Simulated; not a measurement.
The elements of this relaxed trial sheet are hidden behind letters. Only a and b repeat, and vacuum parts the sheet from its images along c.

```
lattice vectors (Å)
   3.7992    0.0000    0.0000
  -1.8996    3.2902    0.0000
   0.0000    0.0000   30.1518
fractional positions
X 0.0000 0.0000 0.2985
Z 0.6667 0.3333 0.2460
Z 0.3333 0.6667 0.3510
```

Level of theory: DFT PBE, scalar-relativistic, plane waves, PAW. Cutoff 420 eV, Γ-centred 12×12×1 mesh (3-atom cell), Gaussian smearing of 0.02 eV, no spin polarisation.

```
Layer group                                : p-3m1 (No. 72)
In-plane cell                              : a = 3.799 Å, b = 3.799 Å, γ = 120.0°
Area per atom                              : 4.17 Å²
Thickness between the outermost nuclei     : 3.16 Å
Formation energy                           : −1.356 eV/atom
Gap on the 12×12×1 mesh of the 3-atom cell : 0.50 eV
```

Energies are uncorrected and count from the elements' standard states at the same level.

Problem. X is a d-block element of period 5 and Z is a p-block element of period 4. Which elements are they?

Solution. X = Zr, Z = Se, so the formula is ZrSe2. Zr at height 1.58 Å has 6 Se at 2.70 Å; Se at height 0.00 Å has 3 Zr at 2.70 Å. Other elements may fit the hints; this set was computed.

Kohn–Sham gaps at this level usually fall short of measured ones. Symmetry constrained the relaxation, so the result can be a saddle point.

Wall times with 3 atoms in the input, where recorded: PBE single point, 4 s; PBE cell relaxation, 25 s. They ran on one thread of Intel Xeon Platinum 8375C (Ice Lake). Launch command: `dft run input.yaml --threads 1 --pin off --max-ram 3072MiB --backend cpu --events-out ev --progress --plain --runs-dir out`. Each time covers all that its run computed. The hosts were shared with other jobs. The program was a development build.
